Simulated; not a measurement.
All numbers below come from an electronic-structure code, DFT PBE, scalar-relativistic, plane waves, PAW. All cells share a 420 eV cutoff and Γ-centred k meshes spaced at most about 0.3 Å⁻¹ (about 0.25 or finer for metals, 2π included). No spin polarisation.

Each guess is relaxed in cell and atoms at zero pressure, on a coarse mesh first where it starts far from rest and then on a converged one. The steps can't lower the symmetry of the start, but it can rise. Energies are static (0 K, no zero-point motion).

Two unrelaxed guesses for Ge7Os:

A.

```xyz
8
Lattice="0.0000 4.4451 4.4451 4.4451 0.0000 4.4451 4.4451 4.4451 0.0000" Properties=species:S:1:pos:R:3 pbc="T T T"
Ge    7.0717    4.4451    4.4451
Ge    1.8186    4.4451    4.4451
Ge    4.4451    7.0717    4.4451
Ge    4.4451    1.8186    4.4451
Ge    4.4451    4.4451    7.0717
Ge    4.4451    4.4451    1.8186
Ge    4.4451    4.4451    4.4451
Os    0.0000    0.0000    0.0000
```

B.

```xyz
8
Lattice="0.0000 4.1322 4.1322 4.1322 0.0000 4.1322 4.1322 4.1322 0.0000" Properties=species:S:1:pos:R:3 pbc="T T T"
Ge    4.1322    4.1322    4.1322
Ge    0.0000    2.0661    2.0661
Ge    2.0661    4.1322    2.0661
Ge    4.1322    2.0661    2.0661
Ge    2.0661    0.0000    2.0661
Ge    2.0661    2.0661    4.1322
Ge    2.0661    2.0661    0.0000
Os    0.0000    0.0000    0.0000
```

**Question.** Do they relax into the same structure? If not, which is lower?

**Answer.** No. B ends lower, by 0.31 eV/atom. A: Fm-3m at 22.0 Å³/atom → Fm-3m at 29.5 Å³/atom; B: Fm-3m at 17.6 Å³/atom → Fm-3m at 17.7 Å³/atom. Counting Ge atoms around Os (those within 1.25 times the shortest such distance or 1.15 times the sum of covalent radii, 1.27 where that leaves under three), the end of A has Os 6 and the end of B has Os 12. The end of A holds Ge–Ge units of three or more atoms (shortest 2.47 Å); in the end of B the shortest Ge–Ge distance is 2.93 Å, near bonding range too. End of A. Conventional cell: a = 9.806 Å. Ge on a site of symmetry 4mm is surrounded by 1 Os at 2.43 Å and 1 Ge at 2.47 Å; Ge on a site of symmetry m-3m is surrounded by 6 Ge at 2.47 Å; around Os lie 6 Ge at 2.43 Å. End of B. Conventional cell: a = 8.279 Å. Ge on a site of symmetry m-3m has 12 Ge at 2.93 Å; Ge on a site of symmetry mmm is surrounded by 10 Ge at 2.93 Å and 2 Os at 2.93 Å; Os has 12 Ge at 2.93 Å.

Ends held by symmetry can be saddle points. Even the lowest of the cells shown lies +0.50 eV/atom against the elements. These runs have no spin–orbit coupling, which can matter for Os. Some candidate types were left out of the draw beforehand, so a known form may be missing.
